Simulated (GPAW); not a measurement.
# Settings that the conductance of a C4 chain between two Sb chains needs, part 2 of 5

How do the numerical settings move the conductance of a C4 chain between two Sb chains?

GPAW 26.7.0; GPAW LCAO, PAW setups; Landauer transmission from Green's functions with principal layers (ASE), zero bias.

So far, transmission at the Fermi level (one spin): 1.72 in steps 2, 3, 4 and 5.

## Step 6: Varying the grid spacing

Input file run.py:

```python
import json
import numpy as np
from ase import Atoms
from ase.transport.calculators import TransportCalculator
from gpaw import GPAW, FermiDirac
from gpaw.lcao.tools import get_lcao_hamiltonian
from scipy.linalg import eigh

# The junction with lead layers at both ends, along the third cell vector
device = Atoms(
    ['Sb', 'Sb', 'Sb', 'Sb', 'C', 'C', 'C', 'C', 'Sb', 'Sb', 'Sb', 'Sb'],
    positions=[
        [4.50000, 4.50000, 1.37500],
        [4.50000, 4.50000, 4.12500],
        [4.50000, 4.50000, 6.87500],
        [4.50000, 4.50000, 9.62500],
        [4.50000, 4.50000, 11.59500],
        [4.50000, 4.50000, 12.82500],
        [4.50000, 4.50000, 14.16500],
        [4.50000, 4.50000, 15.39500],
        [4.50000, 4.50000, 17.36500],
        [4.50000, 4.50000, 20.11500],
        [4.50000, 4.50000, 22.86500],
        [4.50000, 4.50000, 25.61500]],
    cell=[[9.0, 0.0, 0.0], [0.0, 9.0, 0.0], [0.0, 0.0, 26.99]],
    pbc=True)

# One principal layer of the lead: the first 2 atoms of the device
lead = Atoms(
    ['Sb', 'Sb'],
    positions=[
        [4.50000, 4.50000, 1.37500],
        [4.50000, 4.50000, 4.12500]],
    cell=[[9.0, 0.0, 0.0], [0.0, 9.0, 0.0], [0.0, 0.0, 5.5]],
    pbc=True)

settings = dict(mode='lcao', basis='szp(dzp)', xc='PBE', h=0.16,
                occupations=FermiDirac(0.1), maxiter=250,
                mixer=dict(beta=0.1, nmaxold=8, weight=100.0),
                convergence=dict(density=0.0001))
energies = np.arange(-2, 2 + 1e-9, 0.05)
eta = 0.0001
n1, n2 = 1, 1
# k and -k transmit alike, so half of the mesh across the current serves
mesh = [(i, j) for i in range(n1) for j in range(n2) if (i, j) <= (-i % n1, -j % n2)]
weights = np.array([1 if (i, j) == (-i % n1, -j % n2) else 2 for i, j in mesh]) / (n1 * n2)

# [... helper functions left out ...]
fermi_lead = ground_state(lead, (1, 1, 20), 'lead.txt')
fermi_device = ground_state(device, (1, 1, 3), 'device.txt')
# [... loop over the mesh left out, but for ...]
        # Shift the lead onto the potential of the device's first layer
        shift = ((H[:, 0, 0] - H0[:, 0, 0]) / S0[0, 0]).real.mean()
# [...]
kT = 8.617333e-5 * 200
bias = [0.1, 0.2, 0.5, 1.0, 1.5, 2.0]
# [... integrals and printing left out ...]
```

Run with:

```
OMP_NUM_THREADS=1 OPENBLAS_NUM_THREADS=2 python run.py
```

What it wrote:

```text
basis functions: device 148, principal layer 28
Fermi level: lead -3.3261 eV, device -3.7227 eV; lead shifted by -0.0702 eV
largest coupling past the next layer 7.84e-05 eV, largest misfit of the first layer 0.090 eV
  E-E_F (eV)   T (one spin)  channels
    -2.000    4.2588e-04    1.0000
    -1.950    4.2652e-04    1.0000
    -1.900    4.2725e-04    1.0000
[...]
1.950    7.8468e-04    1.0000
     2.000    7.9238e-04    1.0000
conductance at 200 K: 1.7193 G0 a cell; thermopower -0.6419 uV/K
current from the zero-bias T(E) at 0.1 V: 13.318 uA
current from the zero-bias T(E) at 0.2 V: 26.616 uA
current from the zero-bias T(E) at 0.5 V: 66.188 uA
current from the zero-bias T(E) at 1.0 V: 129.66 uA
current from the zero-bias T(E) at 1.5 V: 187.21 uA
current from the zero-bias T(E) at 2.0 V: 236.78 uA
```

Wall time 56 s (2 threads of Intel Xeon 6975P-C (Granite Rapids), shared host); peak memory 1.6 GiB.

The conductance equals that of the base run to 0.2 %.

## Step 7: Varying the grid spacing

Changes to run.py since step 6:

```diff
@@ -36,3 +36,3 @@
 
-settings = dict(mode='lcao', basis='szp(dzp)', xc='PBE', h=0.16,
+settings = dict(mode='lcao', basis='szp(dzp)', xc='PBE', h=0.14,
                 occupations=FermiDirac(0.1), maxiter=250,
```

What it wrote:

```text
basis functions: device 148, principal layer 28
Fermi level: lead -3.3261 eV, device -3.7228 eV; lead shifted by -0.0702 eV
largest coupling past the next layer 7.84e-05 eV, largest misfit of the first layer 0.090 eV
  E-E_F (eV)   T (one spin)  channels
    -2.000    4.2338e-04    1.0000
    -1.950    4.2402e-04    1.0000
    -1.900    4.2476e-04    1.0000
[...]
1.950    7.8217e-04    1.0000
     2.000    7.8986e-04    1.0000
conductance at 200 K: 1.7192 G0 a cell; thermopower -0.6421 uV/K
current from the zero-bias T(E) at 0.1 V: 13.317 uA
current from the zero-bias T(E) at 0.2 V: 26.615 uA
current from the zero-bias T(E) at 0.5 V: 66.185 uA
current from the zero-bias T(E) at 1.0 V: 129.65 uA
current from the zero-bias T(E) at 1.5 V: 187.2 uA
current from the zero-bias T(E) at 2.0 V: 236.76 uA
```

The job ended after 80 s (2 threads; peak memory 2.2 GiB).

The conductance equals that of the base run to 0.2 %.

## Step 8: Convergence in the grid spacing

The runs and the base run on one axis.

This step: convergence of the conductance (GPAW 26.7.0).

The conductance stays at 1.72 G₀ for grid spacing from 0.14 to 0.3 Å.

## Step 9: Density threshold: conv = 0.1

The Hamiltonian is taken from the last density. The density threshold is one of the tests that end the cycle; the energy must settle too, so a loose value may not be the test that decides.

This step: GPAW LCAO, PAW setups; Landauer transmission from Green's functions with principal layers (ASE), zero bias (GPAW 26.7.0).

Changes to run.py since step 7:

```diff
@@ -36,6 +36,6 @@
 
-settings = dict(mode='lcao', basis='szp(dzp)', xc='PBE', h=0.14,
+settings = dict(mode='lcao', basis='szp(dzp)', xc='PBE', h=0.2,
                 occupations=FermiDirac(0.1), maxiter=250,
                 mixer=dict(beta=0.1, nmaxold=8, weight=100.0),
-                convergence=dict(density=0.0001))
+                convergence=dict(density=0.1))
 energies = np.arange(-2, 2 + 1e-9, 0.05)
```

What it wrote:

```text
basis functions: device 148, principal layer 28
Fermi level: lead -3.3273 eV, device -3.7198 eV; lead shifted by -0.0675 eV
largest coupling past the next layer 7.83e-05 eV, largest misfit of the first layer 0.092 eV
  E-E_F (eV)   T (one spin)  [channel counts left out]
    -2.000    4.2856e-04
    -1.950    4.2930e-04
    -1.900    4.3015e-04
    -1.850    4.3110e-04
    -1.800    4.3215e-04
    -1.750    4.3330e-04
    -1.700    4.3454e-04
    -1.650    3.3674e-03
    -1.600    3.2038e-02
    -1.550    9.7001e-02
    -1.500    2.1285e-01
    -1.450    3.7075e-01
    -1.400    5.3333e-01
    -1.350    6.6378e-01
    -1.300    7.5032e-01
    -1.250    8.0102e-01
[...]
1.650    7.7611e-01
     1.700    7.1033e-01
     1.750    6.2952e-01
     1.800    5.2308e-01
     1.850    3.7084e-01
     1.900    1.2947e-01
     1.950    7.9262e-04
     2.000    7.9988e-04
conductance at 200 K: 1.7353 G0 a cell; thermopower -0.7365 uV/K
current from the zero-bias T(E) at 0.1 V: 13.441 uA
current from the zero-bias T(E) at 0.2 V: 26.86 uA
current from the zero-bias T(E) at 0.5 V: 66.743 uA
current from the zero-bias T(E) at 1.0 V: 130.4 uA
current from the zero-bias T(E) at 1.5 V: 187.62 uA
current from the zero-bias T(E) at 2.0 V: 236.58 uA
```

The job ended after 19 s (2 threads; peak memory 0.84 GiB).

Numbers from this step:

```yaml
conductance: 1.735 G₀
largest_coupling_past_the_next_principal_layer: 7.83e-5 eV
largest_misfit_of_the_first_principal_layer: 0.09182 eV
shift_that_aligns_the_lead: -0.06753 eV
transmission_at_the_fermi_level_one_spin: 1.736
```

One spin. Transmission, zone mean against energy, zero at the Fermi level:

```
energy (eV)  transmission, zone mean
     -2.000                   4.3e-4
     -1.800                   4.3e-4
     -1.600                   0.0320
     -1.400                    0.533
     -1.200                    0.830
     -1.000                    0.910
     -0.800                     1.07
     -0.600                     1.31
     -0.400                     1.52
     -0.200                     1.66
      0.000                     1.74
      0.200                     1.77
      0.250                     1.77
      0.400                     1.75
      0.600                     1.70
      0.800                     1.58
      1.000                     1.41
      1.200                     1.22
      1.400                     1.03
      1.600                    0.833
      1.800                    0.523
      2.000                   8.0e-4
```

Not self-consistent under bias; the bias window is split evenly. Table of current through one cell, from the zero-bias transmission by bias:

```
bias (V)  current through one cell, from the zero-bias transmission (μA)
   0.100                                                            13.4
   0.200                                                            26.9
   0.500                                                            66.7
   1.000                                                             130
   1.500                                                             188
   2.000                                                             237
```

The conductance, 1.74 G₀, lies 0.9 % above that of the base run.

## Step 10: Varying the density threshold: conv = 0.01

Changes to run.py since step 9:

```diff
@@ -39,3 +39,3 @@
                 mixer=dict(beta=0.1, nmaxold=8, weight=100.0),
-                convergence=dict(density=0.1))
+                convergence=dict(density=0.01))
 energies = np.arange(-2, 2 + 1e-9, 0.05)
```

What it wrote:

```text
basis functions: device 148, principal layer 28
Fermi level: lead -3.3273 eV, device -3.7198 eV; lead shifted by -0.0675 eV
largest coupling past the next layer 7.83e-05 eV, largest misfit of the first layer 0.092 eV
  E-E_F (eV)   T (one spin)  [channel counts left out]
    -2.000    4.2856e-04
    -1.950    4.2930e-04
    -1.900    4.3015e-04
    -1.850    4.3110e-04
    -1.800    4.3215e-04
    -1.750    4.3330e-04
    -1.700    4.3454e-04
    -1.650    3.3674e-03
    -1.600    3.2038e-02
    -1.550    9.7001e-02
    -1.500    2.1285e-01
    -1.450    3.7075e-01
    -1.400    5.3333e-01
    -1.350    6.6378e-01
    -1.300    7.5032e-01
    -1.250    8.0102e-01
[...]
1.650    7.7611e-01
     1.700    7.1033e-01
     1.750    6.2952e-01
     1.800    5.2308e-01
     1.850    3.7084e-01
     1.900    1.2947e-01
     1.950    7.9262e-04
     2.000    7.9988e-04
conductance at 200 K: 1.7353 G0 a cell; thermopower -0.7365 uV/K
current from the zero-bias T(E) at 0.1 V: 13.441 uA
current from the zero-bias T(E) at 0.2 V: 26.86 uA
current from the zero-bias T(E) at 0.5 V: 66.743 uA
current from the zero-bias T(E) at 1.0 V: 130.4 uA
current from the zero-bias T(E) at 1.5 V: 187.62 uA
current from the zero-bias T(E) at 2.0 V: 236.58 uA
```

The job ended after 20 s (2 threads; peak memory 0.84 GiB).

One spin. Table of transmission, zone mean by energy, zero at the Fermi level:

(Unchanged from step 9.)

Not self-consistent under bias; the bias window is split evenly. Table of current through one cell, from the zero-bias transmission by bias:

```
bias (V)  current through one cell, from the zero-bias transmission (μA)
   0.100                                                            13.4
   0.200                                                            26.9
   0.500                                                            66.7
   1.000                                                             130
   1.500                                                             188
   2.000                                                             237
```

The conductance, 1.74 G₀, lies 0.9 % above that of the base run.

## Step 11: Varying the density threshold: conv = 0.001

Changes to run.py since step 10:

```diff
@@ -39,3 +39,3 @@
                 mixer=dict(beta=0.1, nmaxold=8, weight=100.0),
-                convergence=dict(density=0.01))
+                convergence=dict(density=0.001))
 energies = np.arange(-2, 2 + 1e-9, 0.05)
```

What it wrote:

```text
basis functions: device 148, principal layer 28
Fermi level: lead -3.3263 eV, device -3.7224 eV; lead shifted by -0.0743 eV
largest coupling past the next layer 7.83e-05 eV, largest misfit of the first layer 0.090 eV
  E-E_F (eV)   T (one spin)  channels
    -2.000    4.2779e-04    1.0000
    -1.950    4.2838e-04    1.0000
    -1.900    4.2908e-04    1.0000
[...]
1.950    7.8533e-04    1.0000
     2.000    7.9368e-04    1.0000
conductance at 200 K: 1.7181 G0 a cell; thermopower -0.6517 uV/K
current from the zero-bias T(E) at 0.1 V: 13.308 uA
current from the zero-bias T(E) at 0.2 V: 26.597 uA
current from the zero-bias T(E) at 0.5 V: 66.139 uA
current from the zero-bias T(E) at 1.0 V: 129.55 uA
current from the zero-bias T(E) at 1.5 V: 187.06 uA
current from the zero-bias T(E) at 2.0 V: 236.6 uA
```

The job ended after 25 s (2 threads; peak memory 0.84 GiB).

One spin. The transmission, zone mean by energy, zero at the Fermi level:

```
energy (eV)  transmission, zone mean
     -2.000                   4.3e-4
     -1.800                   4.3e-4
     -1.600                   0.0321
     -1.400                    0.488
     -1.200                    0.821
     -1.000                    0.934
     -0.800                     1.11
     -0.600                     1.33
     -0.400                     1.53
     -0.200                     1.65
      0.000                     1.72
      0.200                     1.75
      0.250                     1.75
      0.400                     1.74
      0.600                     1.68
      0.800                     1.57
      1.000                     1.42
      1.200                     1.24
      1.400                     1.05
      1.600                    0.862
      1.800                    0.541
      2.000                   7.9e-4
```

The conductance equals that of the base run to 0.2 %.

## Step 12: Density threshold: conv = 1e-06

Changes to run.py since step 11:

```diff
@@ -39,3 +39,3 @@
                 mixer=dict(beta=0.1, nmaxold=8, weight=100.0),
-                convergence=dict(density=0.001))
+                convergence=dict(density=1e-06))
 energies = np.arange(-2, 2 + 1e-9, 0.05)
```

What it wrote:

```text
basis functions: device 148, principal layer 28
Fermi level: lead -3.3262 eV, device -3.7223 eV; lead shifted by -0.0719 eV
largest coupling past the next layer 7.83e-05 eV, largest misfit of the first layer 0.091 eV
  E-E_F (eV)   T (one spin)  channels
    -2.000    4.2691e-04    1.0000
    -1.950    4.2754e-04    1.0000
    -1.900    4.2827e-04    1.0000
[...]
1.950    7.8665e-04    1.0000
     2.000    7.9467e-04    1.0000
conductance at 200 K: 1.7194 G0 a cell; thermopower -0.6408 uV/K
current from the zero-bias T(E) at 0.1 V: 13.319 uA
current from the zero-bias T(E) at 0.2 V: 26.618 uA
current from the zero-bias T(E) at 0.5 V: 66.192 uA
current from the zero-bias T(E) at 1.0 V: 129.66 uA
current from the zero-bias T(E) at 1.5 V: 187.22 uA
current from the zero-bias T(E) at 2.0 V: 236.82 uA
```

Elapsed: 30 s, on 2 threads; peak memory 0.84 GiB.

The conductance equals that of the base run to 0.2 %.

## Step 13: Convergence in the density threshold

The runs and the base run on one axis.

This step: convergence of the conductance (GPAW 26.7.0).

Conductance against log10 of the density threshold:

```
log10 of the density threshold  conductance (G₀)
                         -6.00              1.72
                         -4.00              1.72
                         -3.00              1.72
                         -2.00              1.74
                         -1.00              1.74
```

## Step 14: Varying the width of the vacuum box

The images of the wire across the vacuum must not overlap or polarise each other.

This step: GPAW LCAO, PAW setups; Landauer transmission from Green's functions with principal layers (ASE), zero bias (GPAW 26.7.0).

The cell differs from the one that the last finished run ended in (a 9.000 → 5.000 Å, b 9.000 → 5.000 Å).

Changes to run.py since step 12:

```diff
@@ -12,15 +12,15 @@
     positions=[
-        [4.50000, 4.50000, 1.37500],
-        [4.50000, 4.50000, 4.12500],
-        [4.50000, 4.50000, 6.87500],
-        [4.50000, 4.50000, 9.62500],
-        [4.50000, 4.50000, 11.59500],
-        [4.50000, 4.50000, 12.82500],
-        [4.50000, 4.50000, 14.16500],
-        [4.50000, 4.50000, 15.39500],
-        [4.50000, 4.50000, 17.36500],
-        [4.50000, 4.50000, 20.11500],
-        [4.50000, 4.50000, 22.86500],
-        [4.50000, 4.50000, 25.61500]],
-    cell=[[9.0, 0.0, 0.0], [0.0, 9.0, 0.0], [0.0, 0.0, 26.99]],
+        [2.50000, 2.50000, 1.37500],
+        [2.50000, 2.50000, 4.12500],
+        [2.50000, 2.50000, 6.87500],
+        [2.50000, 2.50000, 9.62500],
+        [2.50000, 2.50000, 11.59500],
+        [2.50000, 2.50000, 12.82500],
+        [2.50000, 2.50000, 14.16500],
+        [2.50000, 2.50000, 15.39500],
+        [2.50000, 2.50000, 17.36500],
+        [2.50000, 2.50000, 20.11500],
+        [2.50000, 2.50000, 22.86500],
+        [2.50000, 2.50000, 25.61500]],
+    cell=[[5.0, 0.0, 0.0], [0.0, 5.0, 0.0], [0.0, 0.0, 26.99]],
     pbc=True)
@@ -31,5 +31,5 @@
     positions=[
-        [4.50000, 4.50000, 1.37500],
-        [4.50000, 4.50000, 4.12500]],
-    cell=[[9.0, 0.0, 0.0], [0.0, 9.0, 0.0], [0.0, 0.0, 5.5]],
+        [2.50000, 2.50000, 1.37500],
+        [2.50000, 2.50000, 4.12500]],
+    cell=[[5.0, 0.0, 0.0], [0.0, 5.0, 0.0], [0.0, 0.0, 5.5]],
     pbc=True)
@@ -39,3 +39,3 @@
                 mixer=dict(beta=0.1, nmaxold=8, weight=100.0),
-                convergence=dict(density=1e-06))
+                convergence=dict(density=0.0001))
 energies = np.arange(-2, 2 + 1e-9, 0.05)
```

What it wrote:

```text
basis functions: device 148, principal layer 28
Fermi level: lead 0.6392 eV, device -0.0733 eV; lead shifted by -0.1011 eV
largest coupling past the next layer 7.84e-05 eV, largest misfit of the first layer 0.078 eV
  E-E_F (eV)   T (one spin)  [channel counts left out]
    -2.000    4.6537e-04
    -1.950    4.6536e-04
    -1.900    4.6549e-04
    -1.850    4.6574e-04
    -1.800    4.6613e-04
    -1.750    4.6664e-04
    -1.700    4.6729e-04
    -1.650    4.6806e-04
    -1.600    1.3560e-02
    -1.550    6.0866e-02
    -1.500    1.5345e-01
    -1.450    2.9220e-01
    -1.400    4.4947e-01
    -1.350    5.8755e-01
    -1.300    6.8712e-01
    -1.250    7.5061e-01
[...]
1.650    8.2623e-01
     1.700    7.4397e-01
     1.750    6.3671e-01
     1.800    4.8446e-01
     1.850    2.4355e-01
     1.900    8.1392e-04
     1.950    8.2476e-04
     2.000    8.3611e-04
conductance at 200 K: 1.7215 G0 a cell; thermopower -0.7697 uV/K
current from the zero-bias T(E) at 0.1 V: 13.335 uA
current from the zero-bias T(E) at 0.2 V: 26.65 uA
current from the zero-bias T(E) at 0.5 V: 66.277 uA
current from the zero-bias T(E) at 1.0 V: 129.84 uA
current from the zero-bias T(E) at 1.5 V: 187.5 uA
current from the zero-bias T(E) at 2.0 V: 237.3 uA
```

Wall time 20 s (2 threads); peak memory 0.46 GiB.

Numbers from this step:

| Property | Result |
| --- | --- |
| conductance | 1.721 G₀ |
| largest coupling past the next principal layer | 7.84e-5 eV |
| largest misfit of the first principal layer | 0.07822 eV |
| shift that aligns the lead | -0.1011 eV |
| transmission at the Fermi level (one spin) | 1.722 |

One spin. Table of transmission, zone mean by energy, zero at the Fermi level:

```
energy (eV)  transmission, zone mean
     -2.000                   4.7e-4
     -1.800                   4.7e-4
     -1.600                   0.0136
     -1.400                    0.449
     -1.200                    0.790
     -1.000                    0.893
     -0.800                     1.07
     -0.600                     1.30
     -0.400                     1.51
     -0.200                     1.65
      0.000                     1.72
      0.200                     1.76
      0.300                     1.76
      0.400                     1.76
      0.600                     1.72
      0.800                     1.63
      1.000                     1.48
      1.200                     1.30
      1.400                     1.11
      1.600                    0.894
      1.800                    0.484
      2.000                   8.4e-4
```

Not self-consistent under bias; the bias window is split evenly. Current through one cell, from the zero-bias transmission against bias:

```
bias (V)  current through one cell, from the zero-bias transmission (μA)
   0.100                                                            13.3
   0.200                                                            26.7
   0.500                                                            66.3
   1.000                                                             130
   1.500                                                             187
   2.000                                                             237
```

The conductance equals that of the base run to 0.2 %.

(Continued in part 3 of 5.)

[Logs are printed without paths, hosts, clocks, repeated set-up lines and the standing remarks that a program may print on its own settings, such as how far it seeks lower states.]

[Hosts, paths, dates, database ids (printed as entryN), source tags and the programs' standing remarks are cut or masked in the printed files.]
